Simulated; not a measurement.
This script for a comparison of enthalpies under pressure of two structures of Lu with the program through its Python package holds a mistake.

`lu_transition.py`:
```python
"""Pressure at which two phases of Lu cross."""

import warnings

import dft as az
import numpy as np
from tabulate import tabulate

FUNCTIONAL = "pbesol"
CUTOFF = 450
K_SPACING = 0.15
FILLING = "fermi_dirac"
WIDTH_EV = 0.1


def diamond(first, a):
    return (
        az.Lattice.fcc(a)
        .space_group(227, origin_choice=1)
        .atom(first, [0, 0, 0])
        .primitive()
    )


def fcc(a_site, a):
    return (
        az.Lattice.fcc(a)
        .space_group(225)
        .atom(a_site, [0, 0, 0])
        .primitive()
    )


def ground_state(name, crystal, pressure=0.0):
    calc = (
        crystal.calculation()
        .functional(FUNCTIONAL)
        .basis(CUTOFF)
        .kpoints(spacing=K_SPACING)
        .occupations(FILLING, width=WIDTH_EV)
    )
    calc = calc.relax(force_tolerance=0.01, max_steps=30, cell=True, pressure=pressure)
    return calc.run(threads=1)


def volume_per_atom(outcome):
    return abs(np.linalg.det(outcome.lattice.cell_ang)) / len(outcome.lattice.sites)

warnings.simplefilter("ignore", az.DeckWarning)

phases = {}
phases["diamond"] = diamond("Lu", 6.74)
phases["fcc"] = fcc("Lu", 4.9)

# enthalpy per atom at each pressure
pressures = [0, 10, 20, 30]
enthalpy, volume = {name: [] for name in phases}, {name: [] for name in phases}
for p in pressures:
    for name, crystal in phases.items():
        o = ground_state(name, crystal, pressure=p)
        volume[name].append(volume_per_atom(o))
        enthalpy[name].append(o.report["energy_sigma0_ev"] / len(o.lattice.sites) + p * volume[name][-1])
gap = np.array(enthalpy["fcc"]) - np.array(enthalpy["diamond"])
rows = [(p, va, vb, 1000 * d) for p, va, vb, d in zip(pressures, volume["diamond"], volume["fcc"], gap)]
print(tabulate(rows, headers=["P (GPa)", "V diamond (A^3/atom)", "V fcc (A^3/atom)", "H(fcc) - H(diamond) (meV/atom)"], floatfmt=".4f", tablefmt="github"))
crossings = [p0 - g0 * (p1 - p0) / (g1 - g0) for p0, p1, g0, g1 in zip(pressures, pressures[1:], gap, gap[1:]) if g0 * g1 < 0]
print("crossing near", [round(float(p), 1) for p in crossings], "GPa") if crossings else print("no crossing in this range")
```

```console
$ python lu_transition.py
|   P (GPa) |   V diamond (A^3/atom) |   V fcc (A^3/atom) |   H(fcc) - H(diamond) (meV/atom) |
|-----------|------------------------|--------------------|----------------------------------|
|         0 |                46.1474 |            27.2540 |                       -2084.1593 |
|        10 |                27.7266 |            23.1476 |                      -48102.3901 |
|        20 |                23.1024 |            20.8058 |                      -48453.7886 |
|        30 |                20.7114 |            19.2145 |                      -47544.5974 |
no crossing in this range
```

The script ran to its end, but the result can't be trusted. Why?

The fault: the PV term multiplies GPa by cubic angstrom with no conversion to eV. Mended:

```diff
--- before
+++ after
@@ -61,3 +61,3 @@
         volume[name].append(volume_per_atom(o))
-        enthalpy[name].append(o.report["energy_sigma0_ev"] / len(o.lattice.sites) + p * volume[name][-1])
+        enthalpy[name].append(o.report["energy_sigma0_ev"] / len(o.lattice.sites) + p * volume[name][-1] / 160.21766)
 gap = np.array(enthalpy["fcc"]) - np.array(enthalpy["diamond"])
```

The mended script runs so:

`python lu_transition.py` gives:
```text
|   P (GPa) |   V diamond (A^3/atom) |   V fcc (A^3/atom) |   H(fcc) - H(diamond) (meV/atom) |
|-----------|------------------------|--------------------|----------------------------------|
|         0 |                46.1474 |            27.2540 |                       -2084.1593 |
|        10 |                27.7266 |            23.1476 |                       -2597.9535 |
|        20 |                23.1024 |            20.8058 |                       -2807.7828 |
|        30 |                20.7114 |            19.2145 |                       -2918.8857 |
no crossing in this range
```

Caveats:
- Total energies depend on the potentials; only differences at equal settings carry meaning.
- At a fixed pressure a relaxation lowers the enthalpy F + PV, while F alone can rise.
- Only these two structures are compared, at zero temperature and with their symmetry kept; either may be hypothetical, and another phase may be lower than both. Differences under 10 to 15 meV an atom lie within the error of mesh and functional.
- The cells are prototypes set up for this calculation and needn't exist.
- Run time: 4.7 min on 1 thread of Arm Neoverse V2, on a shared host, peak memory 0.54 GiB.
